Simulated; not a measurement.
## A series in volume per atom on YSb

Density functional stress and forces at fixed atoms, pressure and stress positive in compression, spin-unpolarised plane waves. The results are calculated, by an electronic-structure code.

Cell of the first row (space group F-43m, No. 216):
```
YSb
1.0
      0.0000     3.4148     3.4148
      3.4148     0.0000     3.4148
      3.4148     3.4148     0.0000
Y Sb
1 1
Direct
  0.00000 0.00000 0.00000
  0.25000 0.25000 0.25000
```

Settings of every row: periodic directions 3; functional PBE; spin orbit no; potentials PAW; wave cutoff 420 eV; k mesh 6x6x6; smearing width 0.02 eV.

Limits: the cell comes from a prototype or a list of computed structures and needn't be the stable phase.

```csv
row,volume per atom (Å³),pressure (GPa)
1,39.821,2.19
2,41.096,0.83
3,41.32,0.62
4,41.719,?
5,44.927,-2.22
6,47.622,-3.68
```

Question: what pressure should row 4 give?

Worked fit of pressure. Take u = (V_r/V)^(2/3) − 1 with V_r = 41.32 Å³ an atom, which is twice the finite (Eulerian) strain; such expansions in the strain, on which the Birch-Murnaghan equation of state is built, carry the rest volume and the bulk modulus. The shown rows have u = 0.02494, 0.00363, 0, -0.05427, -0.09029. Least squares give pressure = 0.619 + 59.57 × u + 132.7 × u² GPa; a straight line predicts inner rows, each left out in turn, worse (root mean square 0.19 against 0.0079 GPa). The rows lie off it by 0.00, -0.01, 0.00, 0.00, 0.00. The pressure vanishes at u = -0.0106, or V = 41.99 Å³ an atom, and there the bulk modulus with atoms relaxed is B = −V dP/dV = (2/3)(1 + u) dP/du = 37.4 GPa. The withheld row has u = -0.00639, so the fit gives 0.619 + 59.57 × (-0.00639) + 132.7 × (-0.00639)² = 0.24 GPa.

The calculation gave 0.24 GPa. The fit meets it to the printed digit.

Wall times with 2 atoms in the input: PBE single point (5 runs), 0.79 to 1.6 s each on 2 to 4 threads; PBE band structure, 3.4 s on 2 threads. They ran on various Arm Neoverse and Intel Xeon processors (where recorded). Launch command of the longest: `dft run input.yaml --threads 2 --pin off --max-ram 2211MiB --backend cpu --events-out ev --progress --plain --runs-dir out`. Each time covers all that its run computed. Some hosts were shared, so the times are rough. The program was a development build.
